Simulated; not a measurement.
Theory: DFT PBE, scalar-relativistic, plane waves, PAW. All cells share a 420 eV cutoff and Γ-centred k meshes spaced about 0.3 Å⁻¹ or finer (0.25 for metals, 2π included). No spin polarisation.

Relaxed forms of CdIn2O4:

Cell 1.

Space group P2/m (No. 10). a = 5.595 Å, b = 3.329 Å, c = 5.668 Å, α = 90.00°, β = 104.01°, γ = 90.00°
```json
{"atom": "Cd", "site": "1b", "symmetry": "2/m", "x": "0.0000", "y": "0.5000", "z": "0.0000"}
{"atom": "In", "site": "1c", "symmetry": "2/m", "x": "0.0000", "y": "0.0000", "z": "0.5000"}
{"atom": "In", "site": "1h", "symmetry": "2/m", "x": "0.5000", "y": "0.5000", "z": "0.5000"}
{"atom": "O", "site": "2m", "symmetry": "m", "x": "0.7244", "y": "0.0000", "z": "0.7121"}
{"atom": "O", "site": "2n", "symmetry": "m", "x": "0.2056", "y": "0.5000", "z": "0.7105"}
```

Cell 2.

Space group Fd-3m:1 (No. 227). a = 9.316 Å, b = 9.316 Å, c = 9.316 Å, α = 90.00°, β = 90.00°, γ = 90.00°
| atom | site | symmetry | x | y | z |
| --- | --- | --- | --- | --- | --- |
| Cd | 8a | -43m | 0.5000 | 0.0000 | 0.5000 |
| In | 16d | .-3m | 0.3750 | 0.8750 | 0.1250 |
| O | 32e | .3m | 0.8620 | 0.1380 | 0.1380 |

Cell 3.

Space group Imma (No. 74). a = 6.464 Å, b = 6.649 Å, c = 9.329 Å, α = 90.00°, β = 90.00°, γ = 90.00°
| atom | site | symmetry | x | y | z |
| --- | --- | --- | --- | --- | --- |
| Cd | 4d | .2/m. | 0.7500 | 0.2500 | 0.7500 |
| In | 4e | mm2 | 0.5000 | 0.7500 | 0.8650 |
| In | 4a | 2/m.. | 0.0000 | 0.0000 | 0.0000 |
| O | 8h | m.. | 0.0000 | 0.9948 | 0.2336 |
| O | 8i | .m. | 0.2324 | 0.7500 | 0.9979 |

Their energies and Kohn–Sham gaps, in order of energy:

| row | ΔE (meV/atom) | gap on mesh (eV) |
| --- | --- | --- |
| a | 0 | 0.92 |
| b | 75 | none |
| c | 154 | 0.47 |

Question: Which row belongs to which cell?

Answer: Row a is cell 2, row b is cell 3, row c is cell 1. Counting O atoms around Cd and In (those within 1.25 times the shortest such distance or 1.15 times the sum of covalent radii, 1.27 where that leaves under three; a plus sign parts nearer from farther groups; a slash parts the counts of unlike sites): cell 1 (P2/m, 14.6 Å³/atom) has Cd 2+4, In 6; cell 2 (spinel type, Fd-3m, 14.4 Å³/atom) has Cd 4, In 6; cell 3 (Imma, 14.3 Å³/atom) has Cd 6, In 4/6.

Gaps are read on each cell's k mesh and can be smaller between its points; Kohn–Sham gaps at this level usually fall short of measured ones, and a small gap can close altogether. Trial moments fell under 0.15 μB along the way in Imma; another start might hold them. With atoms moved at random, cell 2 and cell 3 came back. Cell 1 had no clear such test and can be a saddle point.

Wall time of the runs, where recorded: PBE single point (2 runs, 14 atoms), 42 to 47 s each on one thread; PBE cell relaxation (3 runs, 7 to 14 atoms), 27 s to 4.2 min each on one thread; PBE phonon run, 6.1 min on 3 threads. They ran on Intel Xeon 6975P-C (Granite Rapids). Launch command of the longest: `dft run input.yaml --threads 3 --pin off --max-ram 7680MiB --backend cpu --events-out ev --progress --plain --runs-dir out`. Each time covers all that its run computed. The hosts were shared, and the program was a development build.
